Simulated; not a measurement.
Theory: DFT PBE, scalar-relativistic, plane waves, PAW. All cells share a 420 eV cutoff and Γ-centred k meshes spaced at most about 0.3 Å⁻¹ (about 0.25 or finer for metals, 2π included). No spin polarisation.

These are static total energies at zero pressure.

Two forms of SnGe3Se4 were relaxed alike.

A.

Space group Pmmm (No. 47). a = 4.073 Å, b = 5.778 Å, c = 8.171 Å, α = 90.00°, β = 90.00°, γ = 90.00°
```json
{"atom": "Sn", "site": "1f", "symmetry": "mmm", "x": "0.5000", "y": "0.5000", "z": "0.0000"}
{"atom": "Ge", "site": "2q", "symmetry": "mm2", "x": "0.0000", "y": "0.0000", "z": "0.7458"}
{"atom": "Ge", "site": "1h", "symmetry": "mmm", "x": "0.5000", "y": "0.5000", "z": "0.5000"}
{"atom": "Se", "site": "2r", "symmetry": "mm2", "x": "0.0000", "y": "0.5000", "z": "0.7366"}
{"atom": "Se", "site": "1b", "symmetry": "mmm", "x": "0.5000", "y": "0.0000", "z": "0.0000"}
{"atom": "Se", "site": "1d", "symmetry": "mmm", "x": "0.5000", "y": "0.0000", "z": "0.5000"}
```

B.

Space group Pm-3m (No. 221). a = 5.775 Å, b = 5.775 Å, c = 5.775 Å, α = 90.00°, β = 90.00°, γ = 90.00°
```tsv
atom	site	symmetry	x	y	z
Sn	1a	m-3m	0.0000	0.0000	0.0000
Ge	3c	4/mm.m	0.5000	0.0000	0.5000
Se	1b	m-3m	0.5000	0.5000	0.5000
Se	3d	4/mm.m	0.0000	0.5000	0.0000
```

Question: Which arrangement of the elements on these sites is preferred, and by what margin?

Answer: A is lower, by 11 meV/atom. The two share one framework of sites and differ in which element sits where. A has Sn and Ge ordered on rock salt sites, space group Pmmm (No. 47), 24.0 Å³/atom and no gap on its mesh; B has Sn and Ge ordered on rock salt sites, space group Pm-3m (No. 221), 24.1 Å³/atom and no gap. Counting Ge or Se atoms around Sn (for each partner element, those within 1.25 times its shortest distance or 1.15 times the sum of covalent radii, where it is the nearest in units of that sum or under 1.3), A and B both have Sn 6. Both come from invented guesses. The lowest form computed isn't among them: it has Sn and Ge ordered on rock salt sites, space group R-3m (No. 166), 23.9 Å³/atom and lies 10 meV/atom below the best shown.

The k mesh leaves some 4 meV/atom of noise in the energy of each metallic cell. The zero gap of Pm-3m may come from the functional, which often closes small gaps. Cells relaxed within their symmetry can be saddle points.
